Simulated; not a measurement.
Energy ranking of Li₄TmGe structures

Computed with an electronic-structure code, DFT PBE, scalar-relativistic, plane waves, PAW, and for the lanthanide a 4f-in-core norm-conserving potential. All cells share a 690 eV cutoff and Γ-centred k meshes spaced at most about 0.3 Å⁻¹ (about 0.25 or finer for metals, 2π included). No spin polarisation.

Energies over the elements count from the elements' standard structures at the same level, with no fitted energy shifts.

These are static total energies at zero pressure. Larger cells and other orderings weren't all tried, so the list isn't exhaustive. For metals, differences of a few meV/atom aren't resolved.

Invented guesses were relaxed alike, and ends that match in structure were merged. ΔE counts from the first row. Coordination counts Li or Tm atoms around Ge (for each partner element, those within 1.25 times its shortest distance or 1.15 times the sum of covalent radii, where it is the nearest in units of that sum or under 1.3; a plus sign parts groups by distance over the sum of covalent radii). The ends were matched against large subsets of the Crystallography Open Database and the Materials Project, so a missing match doesn't prove that a structure is unreported.

```tsv
#	reached from	type and space group	atoms	Å³/atom	coordination	ΔE (meV/atom)	gap on mesh (eV)	in databases
1	HfTiSe4 type (P2/m), changed on relaxing	Cmmm (No. 65)	6	19.7	Ge 4+8	0	0.00	no match
2	random cell	P6/mmm (No. 191)	6	18.3	Ge 2+12	6	0.00	no match
3	HoAlCu4 type (P-6m2)	P-6m2 (No. 187)	6	18.3	Ge 12	18	0.00	no match
4	random cell	C2/m (No. 12)	6	20.3	Ge 4+8	23	0.00	no match
5	HoAlNi4 type (Cmmm)	Cmmm (No. 65)	6	17.9	Ge 12	59	0.00	no match
6	random cell	Pmmm (No. 47)	6	21.5	Ge 4+4	75	0.00	no match
```

The lowest: Space group Cmmm (No. 65), orthorhombic, a = 4.147 Å, b = 13.788 Å, c = 4.132 Å. Li on its first site has 8 Li at 2.93–3.12 Å, 2 Tm at 3.08 Å and 2 Ge at 3.08 Å; Li on its second site is surrounded by 8 Li at 2.93–3.06 Å, 2 Ge at 3.14 Å and 2 Tm at 3.14 Å; Tm has 4 Ge at 2.93 Å, 8 Li at 3.08–3.14 Å and 4 Tm at 4.13–4.15 Å; Ge is surrounded by 4 Tm at 2.93 Å and 8 Li at 3.08–3.14 Å. Its energy over the elements is −0.23 eV/atom. It lies below the elements, which doesn't yet make it stable against other compounds or structures. An observed structure of this formula, if there is one, may be missing.

```cif
data_structure
_symmetry_space_group_name_H-M 'Cmmm'
_symmetry_Int_Tables_number 65
_cell_length_a 4.1468
_cell_length_b 13.7878
_cell_length_c 4.1321
_cell_angle_alpha 90.000
_cell_angle_beta 90.000
_cell_angle_gamma 90.000
_cell_volume 236.25
loop_
_atom_site_label
_atom_site_type_symbol
_atom_site_symmetry_multiplicity
_atom_site_Wyckoff_symbol
_atom_site_fract_x
_atom_site_fract_y
_atom_site_fract_z
_atom_site_occupancy
Li1 Li 4 i 0.50000 0.16522 0.00000 1
Li2 Li 4 j 0.00000 0.17141 0.50000 1
Tm1 Tm 2 c 0.50000 0.00000 0.50000 1
Ge1 Ge 2 a 0.00000 0.00000 0.00000 1
```

The second: Space group P6/mmm (No. 191), hexagonal, a = 4.630 Å, c = 5.902 Å. Li has 1 Li at 2.46 Å, 3 Li at 2.67 Å, 3 Ge at 2.94 Å and 3 Tm at 3.18 Å; around Tm lie 2 Ge at 2.95 Å and 12 Li at 3.18 Å; around Ge lie 12 Li at 2.94 Å and 2 Tm at 2.95 Å. Counting Li or Tm atoms around Ge, the first has Ge 4+8 and the second has Ge 2+12. Cells relaxed within their symmetry can be saddle points.

```cif
data_structure
_symmetry_space_group_name_H-M 'P6/mmm'
_symmetry_Int_Tables_number 191
_cell_length_a 4.6295
_cell_length_b 4.6295
_cell_length_c 5.9023
_cell_angle_alpha 90.000
_cell_angle_beta 90.000
_cell_angle_gamma 120.000
_cell_volume 109.55
loop_
_atom_site_label
_atom_site_type_symbol
_atom_site_symmetry_multiplicity
_atom_site_Wyckoff_symbol
_atom_site_fract_x
_atom_site_fract_y
_atom_site_fract_z
_atom_site_occupancy
Li1 Li 4 h 0.33333 0.66667 0.20863 1
Tm1 Tm 1 b 0.00000 0.00000 0.50000 1
Ge1 Ge 1 a 0.00000 0.00000 0.00000 1
```

Some types were kept out of the candidates beforehand, so the set may lack a known form.

The lanthanide is trivalent by construction, without f bands, f moments or other valences. The reference runs of the other elements, and any phases without the lanthanide, used 420 eV, which shifts energies against them by under 10 meV/atom. The lanthanide's reference is the lowest of its hcp, dhcp and fcc cells.
